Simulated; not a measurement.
# Molecular dynamics of elpasolite-structured Ba2YRuO6

Method: PBE, scalar-relativistic; collinear spin; PAW, 420 eV, 3×3×3 k-mesh, Gaussian smearing of 0.05 eV. The datasets are the program's generated set soft_2.

The start was a prototype's sites filled with these elements; the Crystallography Open Database holds the compound in this structure. The ideal cubic cell shuts out tilts of the octahedra, which such structures often take.

A 1×1×1 supercell of the relaxed crystal (10 atoms) starts from its ideal positions with Maxwell–Boltzmann velocities for 600 K; NVT with a Langevin thermostat, time step 1.5 fs.

```xyz
10
Lattice="0.000 4.202 4.202 4.202 0.000 4.202 4.202 4.202 0.000" Properties=species:S:1:pos:R:3 pbc="T T T"
Ba    2.101    2.101    2.101
Ba    6.303    6.303    6.303
Y     4.202    4.202    4.202
Ru    4.202    4.202    0.000
O     1.972    4.202    4.202
O     6.432    4.202    4.202
O     4.202    1.972    4.202
O     4.202    6.432    4.202
O     4.202    4.202    1.972
O     4.202    4.202    6.432
```

Starting moments (μB, in the order of the atoms): 0.0, 0.0, 0.0, 1.66, 0.0, 0.0, 0.0, 0.0, 0.0, 0.0.

Task: How do temperature, potential energy and pressure develop over the first steps?

Result: Kinetic energy flows into the lattice: the temperature goes from 540 K to a minimum of 311 K at 13.5 fs and stands at 468 K after 45 fs, with the potential energy 45 meV/atom over the start. Starting from the bottom of their wells, the modes swing together and trade kinetic for potential energy, and the thermostat adds or takes energy besides: kinetic plus potential energy has changed by 35 meV/atom at the last step. On so few atoms its random kicks make the temperature jump from step to step. The run is far too short for thermal averages. The temperature counts 3N degrees of freedom, and the pressure holds the kinetic part.

```csv
t (fs),T (K),E_pot − E_pot(0) (meV/atom),P (GPa),rms shift (Å)
0.0,540,0.0,0.54,0.000
4.5,511,2.4,0.67,0.028
9.0,485,9.2,0.85,0.055
13.5,311,16.5,0.79,0.077
18.0,438,21.2,1.00,0.096
22.5,495,24.3,1.19,0.114
27.0,512,26.6,1.39,0.132
31.5,495,29.3,1.57,0.148
36.0,438,31.7,1.66,0.164
40.5,527,36.3,1.76,0.184
45.0,468,44.8,1.80,0.205
```

Positions (Å) and forces (eV/Å) at t = 27.0 fs:

```xyz
10
Lattice="0.000 4.202 4.202 4.202 0.000 4.202 4.202 4.202 0.000" Properties=species:S:1:pos:R:3:forces:R:3 pbc="T T T"
Ba    2.038    2.071    2.027    0.279    0.234    0.378
Ba    6.316    6.355    6.421   -0.046   -0.251   -0.358
Y     4.183    4.195    4.194    0.551   -0.081    0.745
Ru    4.256    4.169    0.056   -1.463    0.493   -0.939
O     1.959    4.159    4.383    0.846   -0.198    0.114
O     6.473    4.162    4.173   -0.138    0.485   -0.117
O     4.401    1.991    4.118   -0.511   -0.618    0.482
O     4.152    6.436    4.195    0.232   -0.584    0.331
O     4.073    4.160    2.036    0.266    0.301   -0.513
O     4.328    4.100    6.477   -0.015    0.219   -0.123
```

For elements this heavy, spin–orbit coupling would shift levels and gaps; it isn't included here. The k-mesh is coarse, so small energy differences aren't converged.

Cost: the run behind this (10 atoms in its input) took 3.2 min of wall time on 8 threads (processor not recorded). Launch command: `dft run input.yaml --threads 8 --pin off --max-ram 12288MiB --backend cpu --events-out ev --progress --plain --runs-dir out`. The program was a development build.
